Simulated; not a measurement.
**Structures of Li$_{3}$S: which is lowest?**

Plane-wave DFT with scalar-relativistic PAW potentials, cutoff 420 eV, Γ-centred meshes chosen by cell and gap, Gaussian smearing with energies taken to zero width. Every cell was relaxed (cell and atoms) in a run of its own, within the symmetry of its start. Functional: PBE.

Relaxed structures (starts from databases or built by putting these elements on another compound's sites):
A. R-3c, 8 atoms in the computed cell, a = 5.770 Å, c = 16.927 Å; sites (symmetry × multiplicity) Li .2 × 18, S -3. × 6; start: built
B. Pm-3n, 8 atoms in the computed cell, a = 4.918 Å; sites (symmetry × multiplicity) Li -4m.2 × 6, S m-3. × 2; start: built

Rank them by energy. Could pressure change the order?

```csv
structure,group,E − E(lowest) (meV/atom),V (Å³/atom),gap on mesh (eV)
A,R-3c,0.0,20.33,0.00
B,Pm-3n,206,14.87,0.00
```

A is lowest, 206 meV/atom under B. B is denser by 5.46 Å³/atom, so pressure favours it: ΔE/ΔV, with ΔE in eV and 1 eV/Å³ = 160.2 GPa, gives about 6 GPa for equal enthalpy if both cells were rigid, a rough figure since the two compress differently. Other structures may lie lower than all of these, and vibrations aren't counted.

Spin polarisation was left out, and a magnetic state may lie lower.

Of two timed runs behind this (PBE cell relaxation; inputs of 8 atoms), the shorter took 13 s of wall time and the longer 2.4 min, on one thread of Arm Neoverse V2. Launch command: `dft run input.yaml --threads 1 --pin off --max-ram 2560MiB --backend cpu --events-out ev --progress --plain --runs-dir out`. The hosts were shared with other jobs. The program was a development build.
